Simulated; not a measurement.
# Electric field gradients in Cs₂S₅

The cell is an entry of the Crystallography Open Database (COD), ions relaxed with PBE at fixed cell.

Space group P2_12_12_1 (No. 19); a = 6.7800, b = 7.1480, c = 18.4800 Å.

```
site  Wyckoff  site symmetry       x       y       z
 Cs1       4a              1  0.9291  0.2453  0.8357
 Cs5       4a              1  0.3837  0.4225  0.5159
  S9       4a              1  0.4054  0.9226  0.5274
 S13       4a              1  0.7427  0.3162  0.6512
 S17       4a              1  0.5597  0.1033  0.6914
 S21       4a              1  0.0356  0.2416  0.6541
 S25       4a              1  0.5643  0.8745  0.6202
```

One atom of each set is listed.

All values are calculated (DFT, r2SCAN, plane waves and PAW, scalar-relativistic, 500 eV cutoff, Γ-centred 5×4×2 k-points, Fermi–Dirac smearing 0.05 eV), not measured.

Conventions: |V_zz| ≥ |V_yy| ≥ |V_xx|, η = (V_xx − V_yy)/V_zz, C_Q = eQV_zz/h.

Cs-133: I = 7/2, Q = -3.430 mb; S-33: I = 3/2, Q = -69.40 mb. Nuclear quadrupole moments: year-2017 set (Pyykkö).

| site | atoms | first shell | V_xx, V_yy, V_zz (10²¹ V/m²) | η | C_Q (MHz) |
| --- | --- | --- | --- | --- | --- |
| Cs1 | 4 | 10 S at 3.43–3.91 Å; also 2 Cs at 4.16–4.28 Å, 2 S at 4.22–4.34 Å | 0.091, 4.22, -4.31 | 0.96 | 0.358 |
| Cs5 | 4 | 13 S at 3.51–4.53 Å; also 4 Cs at 4.16–4.28 Å, 1 S at 5.07 Å | -0.32, -3.49, 3.81 | 0.83 | -0.316 |
| S9 | 4 | 1 S at 2.05 Å | -11.27, -16.91, 28.2 | 0.20 | -47.3 |
| S13 | 4 | 2 S at 2.06–2.10 Å, angle 112° | 4.15, 20.5, -24.7 | 0.66 | 41.4 |
| S17 | 4 | 2 S at 2.10 Å, angle 110° | 5.62, 20.2, -25.8 | 0.56 | 43.3 |
| S21 | 4 | 1 S at 2.06 Å | -11.33, -17.37, 28.7 | 0.21 | -48.2 |
| S25 | 4 | 2 S at 2.05–2.10 Å, angle 113° | 4.39, 20.7, -25.1 | 0.65 | 42.0 |

The structure holds S–S bonds (2.05 Å). At S13, S17 and S25 V_zz stands upright on the plane of its two bonds (within 4°) in each case. At S9 and S21 V_zz points along its bond to S (within 5°) in each case.

Without spin–orbit coupling (the program notes it for Cs) the gradients can shift by some per cent, and by up to a factor of two, as the program warns. Where η is near 1 the sign of V_zz means little.

Time and hardware: the run behind this (28 atoms in its input) took 6.2 min (wall time) on 2 threads of Arm Neoverse V1, with a peak memory of 3.8 GiB. The command was `dft run input.yaml --threads 2 --pin off --max-ram 5120MiB --backend cpu --events-out ev --progress --plain --runs-dir out`. The host was shared, so the time is rough. The program was a development build.
